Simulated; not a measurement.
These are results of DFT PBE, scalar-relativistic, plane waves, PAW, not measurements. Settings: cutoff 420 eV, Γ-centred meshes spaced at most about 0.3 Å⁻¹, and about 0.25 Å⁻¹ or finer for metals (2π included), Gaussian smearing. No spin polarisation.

These are static total energies at zero pressure.

Problem. Order these relaxed structures of Zn2CdO3 by energy, lowest first, with the energy over the lowest of them.
A.

```xyz
6
Lattice="3.3585 0.0000 0.0000 -1.6792 2.9085 0.0000 0.0000 0.0000 8.4173" Properties=species:S:1:pos:R:3 pbc="T T T"
Zn    1.6792    0.9695    2.9079
Zn    0.0000    1.9390    5.5242
Cd    0.0000    0.0000    0.0553
O     0.0000    0.0000    2.2773
O     1.6792    0.9695    4.8944
O     0.0000    1.9390    7.4884
```

B.

```xyz
6
Lattice="3.7253 0.0000 0.0000 0.0000 3.7253 0.0000 0.0000 0.0000 7.0346" Properties=species:S:1:pos:R:3 pbc="T T T"
Zn    1.8626    1.8626    3.9269
Zn    0.0000    0.0000    5.2612
Cd    0.0000    0.0000    1.8136
O     1.8626    0.0000    4.7829
O     0.0000    1.8626    4.7829
O     1.8626    1.8626    1.9191
```

C.

```xyz
6
Lattice="5.4805 0.0000 0.0000 -2.7403 4.7463 0.0000 0.0000 0.0000 2.7894" Properties=species:S:1:pos:R:3 pbc="T T T"
Zn    2.7403    1.5821    0.0000
Zn    0.0000    3.1642    0.0000
Cd    0.0000    0.0000    0.0000
O     2.7403    0.0000    1.3947
O    -1.3701    2.3731    1.3947
O     1.3701    2.3731    1.3947
```

Solution. A (0 meV/atom), B (455 meV/atom), C (602 meV/atom). Forms: A P3m1; B P4mm; C P6/mmm. Counting O atoms around Cd and Zn (those within 1.25 times the shortest such distance or 1.15 times the sum of covalent radii, 1.27 where that leaves under three; the shortest distance is added where it exceeds 1.18 times the sum of covalent radii; a slash parts the counts of unlike sites): A has Zn 4, Cd 4; B has Zn 4/5, Cd 4 from 2.6 Å; C has Zn 6, Cd 12 from 3.1 Å. All come from invented guesses. The lowest form computed isn't among them: it has Zn and Cd ordered on zinc blende sites, space group I-4m2 (No. 119), 13.7 Å³/atom and lies 21 meV/atom below the best shown.

No dispersion correction is applied, so the spacing and binding between layers, chains or molecules are poorly described (P4mm), and this can change margins and order among such cells. Cells relaxed within their symmetry can be saddle points. Some structure types and database cells were kept out of the candidates from the start, so a known form may be missing.
